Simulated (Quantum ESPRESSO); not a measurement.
# Na2HgSe2 (I4/mmm) in Quantum ESPRESSO: reference runs

Aim: a first look at Na2HgSe2 with PBE, on the cell as given.

Everything below comes from runs of Quantum ESPRESSO 7.5. Logs are shortened: lines on timing, memory, paths and dates and some standing lists are left out, and cuts for length are marked.

### Step 1. Starting point

Symmetry: I4/mmm, No. 139, tetragonal system. Conventional cell: a = 4.590 Å, b = 4.590 Å, c = 11.503 Å, α = 90.00°, β = 90.00°, γ = 90.00°. Na (site symmetry 4mm) is surrounded by 4 Se at 2.73 Å and 1 Na at 2.81 Å. Hg (site symmetry 4/mmm) is surrounded by 8 Na at 3.54 Å and 8 Se at 3.68 Å. Se (site symmetry -4m2) has 4 Na at 2.73 Å as nearest neighbours.

The cell was built by a generator and needn't be a form met in nature.

### Step 2. Single point, PBE

Input file pw.in:

```
&CONTROL
  calculation = 'scf'
  prefix = 'pwscf'
  outdir = './tmp'
  pseudo_dir = './pseudo'
  tprnfor = .true.
  tstress = .true.
  disk_io = 'low'
/
&SYSTEM
  ibrav = 0
  nat = 5
  ntyp = 3
  ecutwfc = 60
  ecutrho = 440
  nbnd = 34
  occupations = 'smearing'
  smearing = 'fd'
  degauss = 0.00367493
/
&ELECTRONS
  conv_thr = 1d-09
  electron_maxstep = 120
  mixing_beta = 0.5
/
ATOMIC_SPECIES
Na    22.9898 na_pbe_v1.5.uspp.F.UPF
Hg   200.5920 Hg_ONCV_PBE-1.0.oncvpsp.upf
Se    78.9710 Se_pbe_v1.uspp.F.UPF
CELL_PARAMETERS angstrom
  -2.2949893600    2.2949893600    5.7517319900
   2.2949893600   -2.2949893600    5.7517319900
   2.2949893600    2.2949893600   -5.7517319900
ATOMIC_POSITIONS crystal
Na     0.6219849600    0.6219849600    0.0000000000
Na     0.3780150400    0.3780150400    0.0000000000
Hg     0.0000000000    0.0000000000    0.0000000000
Se     0.2500000000    0.7500000000    0.5000000000
Se     0.7500000000    0.2500000000    0.5000000000
K_POINTS automatic
8 8 8 0 0 0
```

Input file pp_density.in:

```
&INPUTPP
  prefix = 'pwscf'
  outdir = './tmp'
  filplot = 'density.dat'
  plot_num = 0
/
&PLOT
  nfile = 1
  filepp(1) = 'density.dat'
  iflag = 3
  output_format = 6
  fileout = 'density.cube'
/
```

Input file pp_potential.in:

```
&INPUTPP
  prefix = 'pwscf'
  outdir = './tmp'
  filplot = 'potential.dat'
  plot_num = 11
/
&PLOT
  nfile = 1
  filepp(1) = 'potential.dat'
  iflag = 3
  output_format = 6
  fileout = 'potential.cube'
/
```

Potentials or basis: SSSP 1.3 efficiency PBE.

The run is started by

```
$ OMP_NUM_THREADS=1 pw.x -in pw.in > pw.out
$ OMP_NUM_THREADS=1 pp.x -in pp_density.in > pp_density.out
$ OMP_NUM_THREADS=1 pp.x -in pp_potential.in > pp_potential.out
```

pw.out:

```text
This program is part of the open-source Quantum ESPRESSO suite
     for quantum simulation of materials; please cite
         "P. Giannozzi et al., J. Phys.:Condens. Matter 21 395502 (2009);
         "P. Giannozzi et al., J. Phys.:Condens. Matter 29 465901 (2017);
         "P. Giannozzi et al., J. Chem. Phys. 152 154105 (2020);
     in publications or presentations arising from this work. More details at

     Message from routine setup:
     using ibrav=0 with symmetry is DISCOURAGED, use correct ibrav instead

     G-vector sticks info
     --------------------
     sticks:   dense  smooth     PW     G-vecs:    dense   smooth      PW
     Sum        4665    2547    823               127369    51337    9471

     Using Slab Decomposition

     bravais-lattice index     =            0
     lattice parameter (alat)  =      12.4803  a.u.
     unit-cell volume          =     817.7425 (a.u.)^3
     number of atoms/cell      =            5
     number of atomic types    =            3
     number of electrons       =        50.00
     number of Kohn-Sham states=           34
     kinetic-energy cutoff     =      60.0000  Ry
     charge density cutoff     =     440.0000  Ry
     scf convergence threshold =      1.0E-09
     mixing beta               =       0.5000
     number of iterations used =            8  plain     mixing
     Exchange-correlation= SLA  PW   PBE  PBE
                           (   1   4   3   4   0   0   0)

     celldm(1)=  12.480260  celldm(2)=   0.000000  celldm(3)=   0.000000
     celldm(4)=   0.000000  celldm(5)=   0.000000  celldm(6)=   0.000000

     crystal axes: (cart. coord. in units of alat)
               a(1) = (  -0.347501   0.347501   0.870911 )
               a(2) = (   0.347501  -0.347501   0.870911 )
               a(3) = (   0.347501   0.347501  -0.870911 )

     reciprocal axes: (cart. coord. in units 2 pi/alat)
               b(1) = ( -0.000000  1.438845  0.574111 )
               b(2) = (  1.438845 -0.000000  0.574111 )
               b(3) = (  1.438845  1.438845  0.000000 )

     PseudoPot. # 1 for Na read from file:
     na_pbe_v1.5.uspp.F.UPF
     Pseudo is Ultrasoft, Zval =  9.0
     Generated by new atomic code, or converted to UPF format
     Using radial grid of  819 points,  5 beta functions with:
                l(1) =   0
                l(2) =   0
                l(3) =   1
                l(4) =   1
                l(5) =   2
     Q(r) pseudized with  8 coefficients,  rinner =    1.250   1.250   1.250
                                                       1.250   1.250

     PseudoPot. # 2 for Hg read from file:
     Hg_ONCV_PBE-1.0.oncvpsp.upf
     Pseudo is Norm-conserving, Zval = 20.0
     Generated using ONCVPSP code by D. R. Hamann
     Using radial grid of 1262 points,  8 beta functions with:
                l(1) =   0
                l(2) =   0
                l(3) =   1
                l(4) =   1
                l(5) =   2
                l(6) =   2
                l(7) =   3
                l(8) =   3

     PseudoPot. # 3 for Se read from file:
     Se_pbe_v1.uspp.F.UPF
     Pseudo is Ultrasoft + core correction, Zval =  6.0
     Generated by new atomic code, or converted to UPF format
     Using radial grid of  877 points,  6 beta functions with:
                l(1) =   0
                l(2) =   0
                l(3) =   1
                l(4) =   1
                l(5) =   2
                l(6) =   2
     Q(r) pseudized with  8 coefficients,  rinner =    1.300   1.300   1.300
                                                       1.300   1.300

     atomic species   valence    mass     pseudopotential
     Na                9.00    22.98980     Na( 1.00)
     Hg               20.00   200.59200     Hg( 1.00)
     Se                6.00    78.97100     Se( 1.00)

     16 Sym. Ops., with inversion, found

   Cartesian axes

     site n.     atom                  positions (alat units)
         1        Na     tau(   1) = (  -0.0000000  -0.0000000   1.0833873  )
         2        Na     tau(   2) = (  -0.0000000  -0.0000000   0.6584350  )
         3        Hg     tau(   3) = (   0.0000000   0.0000000   0.0000000  )
         4        Se     tau(   4) = (   0.3475009  -0.0000000   0.4354556  )
         5        Se     tau(   5) = (   0.0000000   0.3475009   0.4354556  )

     number of k points=    59  Fermi-Dirac smearing, width (Ry)=  0.0037
                       cart. coord. in units 2pi/alat
        k(    1) = (   0.0000000   0.0000000   0.0000000), wk =   0.0039062
        k(    2) = (   0.1798557   0.1798557   0.0000000), wk =   0.0156250
        k(    3) = (   0.3597113   0.3597113   0.0000000), wk =   0.0156250
        k(    4) = (   0.5395670   0.5395670   0.0000000), wk =   0.0156250
        k(    5) = (  -0.7194227  -0.7194227   0.0000000), wk =   0.0078125
        k(    6) = (   0.1798557  -0.0000000   0.0717639), wk =   0.0312500
[... 51 lines left out ...]
        k(   58) = (  -1.2589896  -0.1798557   0.0000000), wk =   0.0156250
        k(   59) = (  -1.4388453  -1.4388453  -0.5741114), wk =   0.0039062

     Dense  grid:   127369 G-vectors     FFT dimensions: (  90,  90,  90)

     Smooth grid:    51337 G-vectors     FFT dimensions: (  64,  64,  64)

     Initial potential from superposition of free atoms

     starting charge      49.9872, renormalised to      50.0000
     Starting wfcs are   28 randomized atomic wfcs +    6 random wfcs

     Self-consistent Calculation

     iteration #  1     ecut=    60.00 Ry     beta= 0.50
     Davidson diagonalization with overlap
     ethr =  1.00E-02,  avg # of iterations =  5.3

     Threshold (ethr) on eigenvalues was too large:
     Diagonalizing with lowered threshold

     Davidson diagonalization with overlap
     ethr =  3.63E-04,  avg # of iterations =  2.8

     total energy              =    -588.06521744 Ry
     estimated scf accuracy    <       0.18040118 Ry
[... 12 lines left out ...]
     total energy              =    -588.12600154 Ry
     estimated scf accuracy    <       0.00203304 Ry

     iteration #  4     ecut=    60.00 Ry     beta= 0.50
     Davidson diagonalization with overlap
     c_bands:  1 eigenvalues not converged
     c_bands:  1 eigenvalues not converged
     c_bands:  2 eigenvalues not converged
     ethr =  4.07E-06,  avg # of iterations =  8.1

     total energy              =    -588.12622745 Ry
     estimated scf accuracy    <       0.00009304 Ry

     iteration #  5     ecut=    60.00 Ry     beta= 0.50
     Davidson diagonalization with overlap
     ethr =  1.86E-07,  avg # of iterations =  6.2
[... 25 lines left out ...]
     iteration #  9     ecut=    60.00 Ry     beta= 0.50
     Davidson diagonalization with overlap
     ethr =  5.77E-12,  avg # of iterations =  2.3

     End of self-consistent calculation

          k = 0.0000 0.0000 0.0000 (  6443 PWs)   bands (ev):

  -108.0820 -56.4463 -56.4463 -56.3407 -45.9100 -45.8968 -17.9753 -17.8329
   -17.8192 -17.8192 -17.8057 -17.8057  -6.9603  -4.9884   0.0428   0.1341
     0.2235   0.2372   0.2372   2.4354   2.9261   3.0944   3.0944   5.3323
     6.8233   6.8233   9.4826   9.4826  10.0109  10.5577  13.1548  13.4438
    13.5652  14.7907
[... 131 lines left out ...]
  -108.0820 -56.4464 -56.4463 -56.3407 -45.9099 -45.8968 -17.9712 -17.8364
   -17.8229 -17.8212 -17.8069 -17.8049  -6.6469  -5.3689   0.1023   0.1054
     0.2262   0.2611   0.2720   1.9976   2.7936   4.0405   4.1099   4.7879
     5.1340   6.7343   7.9690   9.7236  10.7496  12.3453  13.3512  13.7825
    14.0238  14.1809

          k =-0.7194 0.0000-0.2871 (  6410 PWs)   bands (ev):

  -108.0820 -56.4464 -56.4463 -56.3407 -45.9098 -45.8969 -17.9696 -17.8383
   -17.8252 -17.8206 -17.8092 -17.8038  -6.0559  -6.0474   0.0913   0.1059
     0.2199   0.2679   0.3196   2.3442   3.6292   4.1266   4.2953   4.3748
     4.4675   5.4943   7.2629  10.8616  10.9603  12.6016  13.2443  13.4353
    14.4956  15.3773

          k =-0.5396 0.1799-0.2871 (  6424 PWs)   bands (ev):

  -108.0820 -56.4464 -56.4463 -56.3407 -45.9098 -45.8969 -17.9696 -17.8379
   -17.8248 -17.8216 -17.8082 -17.8045  -6.3687  -5.6805   0.0858   0.1230
     0.2282   0.2600   0.3010   2.1113   2.9735   3.8434   4.1813   4.7253
     5.2382   6.1617   7.5446   9.9472  10.6544  12.4387  13.3065  13.6831
    14.2739  14.9641

          k =-0.3597 0.3597-0.2871 (  6424 PWs)   bands (ev):

  -108.0820 -56.4464 -56.4464 -56.3407 -45.9098 -45.8969 -17.9696 -17.8375
   -17.8240 -17.8231 -17.8064 -17.8061  -6.4882  -5.5047   0.0796   0.1458
     0.2292   0.2594   0.2756   1.8969   2.5355   3.7578   4.6489   4.9239
     4.9620   7.1654   7.9505   9.0907  10.4410  12.0641  13.3624  13.5269
    14.0773  14.5658
[... 99 lines left out ...]
  -108.0820 -56.4464 -56.4463 -56.3407 -45.9098 -45.8969 -17.9688 -17.8390
   -17.8240 -17.8218 -17.8061 -17.8040  -6.6366  -5.3714   0.1023   0.1164
     0.2455   0.2577   0.2687   1.6188   2.7300   4.0333   4.5687   4.9143
     5.3656   6.7378   8.1504   9.6804  10.3779  11.9182  13.2141  13.4562
    13.6641  14.1947

          k = 0.0000 0.7194-0.1435 (  6428 PWs)   bands (ev):

  -108.0820 -56.4464 -56.4463 -56.3407 -45.9098 -45.8969 -17.9696 -17.8379
   -17.8259 -17.8206 -17.8090 -17.8038  -6.0575  -6.0457   0.0914   0.1096
     0.2208   0.2678   0.3163   2.3091   3.7463   4.1208   4.2963   4.3761
     4.4663   5.3255   7.3774  10.8723  10.9466  12.7822  13.3578  13.3776
    14.1306  15.0180
[... 11 lines left out ...]
  -108.0820 -56.4464 -56.4464 -56.3407 -45.9098 -45.8969 -17.9679 -17.8392
   -17.8258 -17.8225 -17.8071 -17.8043  -6.4806  -5.5060   0.0787   0.1565
     0.2395   0.2607   0.2688   1.6654   2.4524   3.8173   4.7826   4.9383
     5.3743   7.1739   8.4373   8.6976  10.0921  11.8215  12.6982  13.0056
    14.1380  14.8995

          k = 0.0000 0.5396-0.0718 (  6432 PWs)   bands (ev):

  -108.0820 -56.4464 -56.4463 -56.3407 -45.9099 -45.8968 -17.9714 -17.8357
   -17.8250 -17.8201 -17.8088 -17.8044  -6.4189  -5.6659   0.0977   0.1018
     0.2237   0.2597   0.3006   2.5596   3.6057   3.7758   3.8726   4.3136
     5.1101   5.3510   7.6374  10.4448  11.1673  12.9643  13.6531  14.0521
    14.1392  14.2934

          k = 0.1799 0.7194-0.0718 (  6423 PWs)   bands (ev):

  -108.0820 -56.4464 -56.4463 -56.3407 -45.9098 -45.8969 -17.9694 -17.8373
   -17.8268 -17.8211 -17.8092 -17.8041  -6.0384  -6.0266   0.0790   0.1335
     0.2139   0.2710   0.3107   2.2734   3.3093   3.3739   4.1730   4.8229
     5.4178   5.5444   7.4475  10.3004  10.7177  12.0165  13.2096  14.1111
    14.7236  14.9860
[... 75 lines left out ...]
  -108.0820 -56.4463 -56.4463 -56.3407 -45.9098 -45.8969 -17.9675 -17.8407
   -17.8231 -17.8221 -17.8041 -17.8033  -6.8071  -5.1604   0.1045   0.1204
     0.2369   0.2630   0.2666   1.2367   2.7588   3.4827   5.2065   5.2819
     5.8298   6.9451   8.9870   9.6494   9.9737  11.1508  13.1165  13.3053
    13.5273  13.6796

          k = 0.0000 0.8993-0.0718 (  6438 PWs)   bands (ev):

  -108.0820 -56.4464 -56.4463 -56.3407 -45.9098 -45.8969 -17.9680 -17.8394
   -17.8262 -17.8212 -17.8074 -17.8032  -6.3989  -5.6744   0.0976   0.1138
     0.2307   0.2728   0.2982   1.7820   3.5082   3.7718   4.6084   4.9038
     5.1733   5.4756   7.5708  10.4307  11.0563  12.1351  13.0070  13.5446
    14.0223  14.1324
[... 67 lines left out ...]
  -108.0820 -56.4463 -56.4463 -56.3407 -45.9098 -45.8970 -17.9659 -17.8428
   -17.8224 -17.8224 -17.8024 -17.8024  -6.9248  -4.9997   0.0924   0.1348
     0.2153   0.2769   0.2769   0.9498   2.9432   2.9432   5.3646   5.7351
     6.8612   6.8612   9.3185   9.7828  10.4544  10.4544  12.5673  12.8370
    13.3511  13.3512

     the Fermi energy is     6.1545 ev

!    total energy              =    -588.12628565 Ry
     estimated scf accuracy    <          1.8E-10 Ry
     smearing contrib. (-TS)   =      -0.00070798 Ry
     internal energy E=F+TS    =    -588.12557767 Ry

     The total energy is F=E-TS. E is the sum of the following terms:
     one-electron contribution =    -361.86333995 Ry
     hartree contribution      =     189.66634553 Ry
     xc contribution           =    -115.60848114 Ry
     ewald contribution        =    -300.32010211 Ry

     convergence has been achieved in   9 iterations

     Forces acting on atoms (cartesian axes, Ry/au):

     atom    1 type  1   force =    -0.00000000   -0.00000000   -0.01045906
     atom    2 type  1   force =     0.00000000    0.00000000    0.01045906
     atom    3 type  2   force =    -0.00000000   -0.00000000    0.00000000
     atom    4 type  3   force =     0.00000000    0.00000000    0.00000000
     atom    5 type  3   force =     0.00000000    0.00000000    0.00000000

     Total force =     0.014791     Total SCF correction =     0.000009

     Computing stress (Cartesian axis) and pressure

          total   stress  (Ry/bohr**3)                   (kbar)     P=       40.56
   0.00018048  -0.00000000  -0.00000000           26.55       -0.00       -0.00
  -0.00000000   0.00018048  -0.00000000           -0.00       26.55       -0.00
   0.00000000   0.00000000   0.00046615            0.00        0.00       68.57

=------------------------------------------------------------------------------=
   JOB DONE.
=------------------------------------------------------------------------------=
```

Run time: 6.5 min. Hardware: 1 thread of Intel Xeon Platinum 8488C (Sapphire Rapids), shared host; peak memory 0.74 GiB.

Results:

```yaml
Free_energy: -8001.8658 eV
Pressure: 4.1 GPa
Largest_force: 0.269 eV/Å
Band_gap_on_the_k_mesh: none (metal or under the smearing width)
```

Forces in eV/Å, atoms in the order of the input:
```
Na   0.000  0.000 -0.269
Na   0.000  0.000  0.269
Hg   0.000  0.000  0.000
Se   0.000  0.000  0.000
Se   0.000  0.000  0.000
```

The run has no spin-orbit coupling, so splittings on Hg are missing.
